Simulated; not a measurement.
Computed with DFT PBE, scalar-relativistic, plane waves, PAW. Settings: cutoff 420 eV, Γ-centred meshes spaced at most about 0.3 Å⁻¹, and about 0.25 Å⁻¹ or finer for metals (2π included), Gaussian smearing. No spin polarisation.

These are static total energies at zero pressure.

Compare these two cells of MgZr2O2, each relaxed at this level.

A.

```
Mg Zr O
1.0
     5.83875    0.00000    0.00000
     0.00000    5.83875    0.00000
     0.00000    0.00000    3.99021
Mg Zr O
1 2 2
Direct
  0.50000 0.50000 0.50000
  0.00000 0.50000 0.50000
  0.50000 0.00000 0.50000
  0.00000 0.50000 0.00000
  0.50000 0.00000 0.00000
```

B.

```
Mg Zr O
1.0
    -2.91931    2.91931    3.98762
     2.91931   -2.91931    3.98762
     2.91931    2.91931   -3.98762
Mg Zr O
1 2 2
Direct
  0.50000 0.50000 0.00000
  0.50000 0.00000 0.50000
  0.00000 0.50000 0.50000
  0.75000 0.25000 0.50000
  0.25000 0.75000 0.50000
```

Task: Which is lower in energy, and by how much?

Result: B is lower, by 8 meV/atom. A has space group P4/mmm (No. 123), 27.2 Å³/atom and no gap on its mesh; B has space group I4/mmm (No. 139), 27.2 Å³/atom and no gap. In A, Mg is surrounded by 4 Zr at 2.92 Å; around Zr lie 2 O at 2.00 Å and 2 Mg at 2.92 Å; around O lie 2 Zr at 2.00 Å. In B, Mg is surrounded by 4 Zr at 2.92 Å and 8 O at 3.54 Å; Zr is surrounded by 2 O at 1.99 Å and 2 Mg at 2.92 Å; O has 2 Zr at 1.99 Å and 4 Mg at 3.54 Å. Both come from invented guesses. The lowest form computed isn't among them: it has space group P4/mmm (No. 123), 16.7 Å³/atom and lies 0.59 eV/atom below the best shown.

The k mesh leaves some 4 meV/atom of noise in the energy of each metallic cell. Cells relaxed within their symmetry can be saddle points. Some structure types and database cells were kept out of the candidates from the start, so a known form may be missing.
